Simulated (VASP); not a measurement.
# Si (Fd-3m) in VASP: single point with PBE

Aim: the single point of Si with PBE.

Everything below comes from runs of VASP 6.6.1. Logs are shortened: lines on timing, memory, paths and dates and some standing lists are left out, and cuts for length are marked.

## Step 1: The structure

Symmetry: Fd-3m, No. 227, cubic system. Conventional cell: a = 5.431 Å, b = 5.431 Å, c = 5.431 Å, α = 90.00°, β = 90.00°, γ = 90.00°. Si (site symmetry -43m) is surrounded by 4 Si at 2.35 Å.

## Step 2: Single point, PBE, non-collinear spin, zero start, spin-orbit coupling

INCAR

```
  PREC = Accurate
  ENCUT = 520
  EDIFF = 1E-7
  ISMEAR = -1
  SIGMA = 0.02
  LREAL = F
  LASPH = T
  NELM = 80
  ALGO = Fast
  ISIF = 2
  LWAVE = F
  LCHARG = F
  MAGMOM = 0 0 0 0 0 0
  LORBIT = 11
  LSORBIT = T
  GGA_COMPAT = F
  GGA = PE
  NBANDS = 20
```

KPOINTS

```
regular mesh
0
Gamma
  18 18 18
```

POSCAR

```
Si
1.0
    0.0000000000      2.7155000000      2.7155000000
    2.7155000000      0.0000000000      2.7155000000
    2.7155000000      2.7155000000      0.0000000000
Si
2
Direct
    0.0000000000      0.0000000000      0.0000000000
    0.2500000000      0.2500000000      0.2500000000
```

Potentials or basis: VASP PAW PBE potentials, release 64 (Si).

Started as:

```sh
$ cat potpaw_PBE.64/Si/POTCAR > POTCAR
$ mpirun -np 1 vasp_ncl > vasp.out
```

OUTCAR:

```text
PREC = Accurate
   ENCUT = 520
   EDIFF = 1E-7
   ISMEAR = -1
   LREAL = F
   LASPH = T
   NELM = 80
   ISIF = 2
   LORBIT = 11
   LSORBIT = T
   GGA = PE

 ion  position               nearest neighbor table
   1  0.000  0.000  0.000-   2 2.35   2 2.35   2 2.35   2 2.35
   2  0.250  0.250  0.250-   1 2.35   1 2.35   1 2.35   1 2.35

  LATTYP: Found a face centered cubic cell.
 ALAT       =     5.4310000000

  Lattice vectors:

 A1 = (   0.0000000000,   2.7155000000,   2.7155000000)
 A2 = (   2.7155000000,   0.0000000000,   2.7155000000)
 A3 = (   2.7155000000,   2.7155000000,   0.0000000000)

Analysis of symmetry for initial positions (statically):
=====================================================================
 Subroutine PRICEL returns:
 Original cell was already a primitive cell.

 Routine SETGRP: Setting up the symmetry group for a
 face centered cubic supercell.

 Subroutine GETGRP returns: Found 48 space group operations
 (whereof 24 operations were pure point group operations)
 out of a pool of 48 trial point group operations.

The static configuration has the point symmetry T_d .
 The point group associated with its full space group is O_h .

Analysis of symmetry for dynamics (positions and initial velocities):
=====================================================================
 Subroutine PRICEL returns:
 Original cell was already a primitive cell.

 Routine SETGRP: Setting up the symmetry group for a
 face centered cubic supercell.

 Subroutine GETGRP returns: Found 48 space group operations
 (whereof 24 operations were pure point group operations)
 out of a pool of 48 trial point group operations.

The dynamic configuration has the point symmetry T_d .
 The point group associated with its full space group is O_h .

Analysis of structural, dynamic, and magnetic symmetry:
=====================================================================
 Subroutine PRICEL returns:
 Original cell was already a primitive cell.

 Routine SETGRP: Setting up the symmetry group for a
 face centered cubic supercell.

 Subroutine GETGRP returns: Found 48 space group operations
 (whereof 24 operations were pure point group operations)
 out of a pool of 48 trial point group operations.

The overall configuration has the point symmetry T_d .
 The point group associated with its full space group is O_h .

 Subroutine INISYM returns: Found 48 space group operations
 (whereof 24 operations are pure point group operations),
 and found     1 'primitive' translations

----------------------------------------------------------------------------------------

                                     Primitive cell

  volume of cell :      40.0479

  direct lattice vectors                    reciprocal lattice vectors
     0.000000000  2.715500000  2.715500000    -0.184128153  0.184128153  0.184128153
     2.715500000  0.000000000  2.715500000     0.184128153 -0.184128153  0.184128153
     2.715500000  2.715500000  0.000000000     0.184128153  0.184128153 -0.184128153

  length of vectors
     3.840296929  3.840296929  3.840296929     0.318919316  0.318919316  0.318919316

  position of ions in fractional coordinates (direct lattice)
     0.000000000  0.000000000  0.000000000
     0.250000000  0.250000000  0.250000000

  ion indices of the primitive-cell ions
   primitive index   ion index
                 1           1
                 2           2

----------------------------------------------------------------------------------------

 KPOINTS: regular mesh

[... 78 lines left out ...]
   NELECT =       8.0000    total number of electrons
   NUPDOWN=      -1.0000    fix difference up-down
   EMIN   =  10.00;   EMAX   =-10.00  energy-range for DOS
   EFERMI =   0.00;   METHOD = LEGACY
   ISMEAR =    -1;   SIGMA  =   0.02  broadening in eV -4-tet -1-fermi 0-gaus
   EFERMI_NEDOS =   21; number of points for ismear=-14 and -15
   IALGO  =     68    algorithm
   IMIX   =      4    mixing-type and parameters
     AMIX     =   0.40;   BMIX     =  1.00
     AMIX_MAG =   1.60;   BMIX_MAG =  1.00
  volume/ion in A,a.u.               =      20.02       135.13
  Fermi-wavevector in a.u.,A,eV,Ry     =   0.956999  1.808467 12.460868  0.915848
  Thomas-Fermi vector in A             =   2.085978
   LORBIT       =     11    0 simple, 1 ext, 2 COOP (PROOUT), +10 PAW based schemes
   GGA     = PE    functional components
   LHFCALC =     F    Hartree Fock is set to
   AEXX    =    0.0000 exact exchange contribution
   IVDW    =     0    specifies the selected vdW correction
   LEPSILON=     F    determine dielectric tensor
   LRPA    =     F    only Hartree local field effects (RPA)
 RMM-DIIS sequential band-by-band and
  energy-cutoff  :      520.00
  volume of cell :       40.05
 maximum number of plane-waves:      2182
 NGX is ok and might be reduce to    30
   NGX = 15   NGY = 15   NGZ = 15

 number of electron       8.0000000 magnetization       0.0000000      0.0000000      0.0000000

 number of electron       8.0000000 magnetization       0.0000000     -0.0000000     -0.0000000

 number of electron       8.0000000 magnetization       0.0000000     -0.0000000      0.0000000

 number of electron       8.0000000 magnetization      -0.0000000     -0.0000000     -0.0000000

 Free energy of the ion-electron system (eV)
  ---------------------------------------------------
  ext. energy  EPLUGINS =         0.00000000
  ---------------------------------------------------
  free energy    TOTEN  =       -10.84527403 eV

  energy without entropy =      -10.84527403  energy(sigma->0) =      -10.84527403

 E-fermi :   6.1116     XC(G=0):  -9.4086

 val. band max:        5.8396710159   @ k =   0.0000   0.0000   0.0000
 cond. band min:       6.4087774564   @ k =   0.4444   0.4444   0.0000
 fundamental gap:      0.5691064406
 Fermi energy:         6.1116411332

 k-point     1 :       0.0000    0.0000    0.0000
  band No.  band energies     occupation
      1      -6.1323      1.00000
      2      -6.1323      1.00000
      3       5.7920      1.00000
      4       5.7920      1.00000
      5       5.8397      1.00000
      6       5.8397      1.00000
[... 541 lines left out ...]
     19      13.8513      0.00000
     20      13.8513      0.00000

 [... further k-points ...]
[... 5 lines left out ...]
  --------------------------------------------------------------------------------------
  -------------------------------------------------------------------------------------
  Total        0.4815964      0.4815964      0.4815964      0.0000000      0.0000000     -0.0000000
  in kB       19.2670123     19.2670123     19.2670123      0.0000000      0.0000000     -0.0000000
  external PRESSURE =      19.2670123 kB  Pullay stress =       0.0000000 kB

 VOLUME and BASIS-vectors are now :
 -----------------------------------------------------------------------------
  energy-cutoff  :      520.00
  volume of cell :       40.05
      direct lattice vectors                 reciprocal lattice vectors
     0.000000000  2.715500000  2.715500000    -0.184128153  0.184128153  0.184128153
     2.715500000  0.000000000  2.715500000     0.184128153 -0.184128153  0.184128153
     2.715500000  2.715500000  0.000000000     0.184128153  0.184128153 -0.184128153

 POSITION                                       TOTAL-FORCE (eV/Angst)
 -----------------------------------------------------------------------------------
      0.00000      0.00000      0.00000         0.000000      0.000000      0.000000
      1.35775      1.35775      1.35775        -0.000000     -0.000000     -0.000000
 -----------------------------------------------------------------------------------
    total drift:                                0.000000      0.000000     -0.000000

  FREE ENERGIE OF THE ION-ELECTRON SYSTEM (eV)
  ---------------------------------------------------
  free  energy   TOTEN  =       -10.8452740290 eV

  energy  without entropy=      -10.8452740282  energy(sigma->0) =      -10.84527403

 Spin-Orbit-Coupling matrix elements

 Ion:    1  E_soc:     -0.0003252
 l=   1
     0.0000000    -0.0000542    -0.0000542
    -0.0000542     0.0000000    -0.0000542
    -0.0000542    -0.0000542     0.0000000
 l=   2
     0.0000000     0.0000000     0.0000000     0.0000000     0.0000000
     0.0000000     0.0000000     0.0000000     0.0000000     0.0000000
     0.0000000     0.0000000     0.0000000     0.0000000     0.0000000
     0.0000000     0.0000000     0.0000000     0.0000000     0.0000000
     0.0000000     0.0000000     0.0000000     0.0000000     0.0000000
 l=   3
     0.0000000     0.0000000     0.0000000     0.0000000     0.0000000     0.0000000     0.0000000
     0.0000000     0.0000000     0.0000000     0.0000000     0.0000000     0.0000000     0.0000000
     0.0000000     0.0000000     0.0000000     0.0000000     0.0000000     0.0000000     0.0000000
     0.0000000     0.0000000     0.0000000     0.0000000     0.0000000     0.0000000     0.0000000
     0.0000000     0.0000000     0.0000000     0.0000000     0.0000000     0.0000000     0.0000000
     0.0000000     0.0000000     0.0000000     0.0000000     0.0000000     0.0000000     0.0000000
     0.0000000     0.0000000     0.0000000     0.0000000     0.0000000     0.0000000     0.0000000

 Ion:    2  E_soc:     -0.0003252
 l=   1
     0.0000000    -0.0000542    -0.0000542
    -0.0000542     0.0000000    -0.0000542
    -0.0000542    -0.0000542     0.0000000
 l=   2
     0.0000000     0.0000000     0.0000000     0.0000000     0.0000000
     0.0000000     0.0000000     0.0000000     0.0000000     0.0000000
     0.0000000     0.0000000     0.0000000     0.0000000     0.0000000
     0.0000000     0.0000000     0.0000000     0.0000000     0.0000000
     0.0000000     0.0000000     0.0000000     0.0000000     0.0000000
 l=   3
     0.0000000     0.0000000     0.0000000     0.0000000     0.0000000     0.0000000     0.0000000
     0.0000000     0.0000000     0.0000000     0.0000000     0.0000000     0.0000000     0.0000000
     0.0000000     0.0000000     0.0000000     0.0000000     0.0000000     0.0000000     0.0000000
     0.0000000     0.0000000     0.0000000     0.0000000     0.0000000     0.0000000     0.0000000
     0.0000000     0.0000000     0.0000000     0.0000000     0.0000000     0.0000000     0.0000000
     0.0000000     0.0000000     0.0000000     0.0000000     0.0000000     0.0000000     0.0000000
     0.0000000     0.0000000     0.0000000     0.0000000     0.0000000     0.0000000     0.0000000

 total charge

# of ion       s       p       d       tot
------------------------------------------
    1        0.751   0.942   0.000   1.693
    2        0.751   0.942   0.000   1.693
--------------------------------------------------
tot          1.502   1.884   0.000   3.386

 magnetization (x)

# of ion       s       p       d       tot
------------------------------------------
    1        0.000   0.000   0.000   0.000
    2        0.000  -0.000   0.000   0.000
--------------------------------------------------
tot          0.000  -0.000   0.000   0.000

 magnetization (y)

# of ion       s       p       d       tot
------------------------------------------
    1       -0.000   0.000   0.000  -0.000
    2        0.000   0.000   0.000   0.000
--------------------------------------------------
tot          0.000   0.000   0.000   0.000

 magnetization (z)

# of ion       s       p       d       tot
------------------------------------------
    1        0.000   0.000   0.000   0.000
    2       -0.000   0.000   0.000  -0.000
--------------------------------------------------
tot          0.000   0.000   0.000   0.000
```

Run time: 2.9 min. Hardware: 1 thread of AMD EPYC 9R45 (Zen 5), shared host; peak memory 0.37 GiB.

Results:

```
Free energy                                           : -10.8453 eV
Pressure                                              : 1.9 GPa
Net moment                                            : 0.00 μB per cell
Valence electrons inside the program's atomic spheres : Si 1.69
```

Moments on the atoms (μB; x, y, z):
```
Si  0.00 0.00 0.00
Si  0.00 0.00 0.00
```
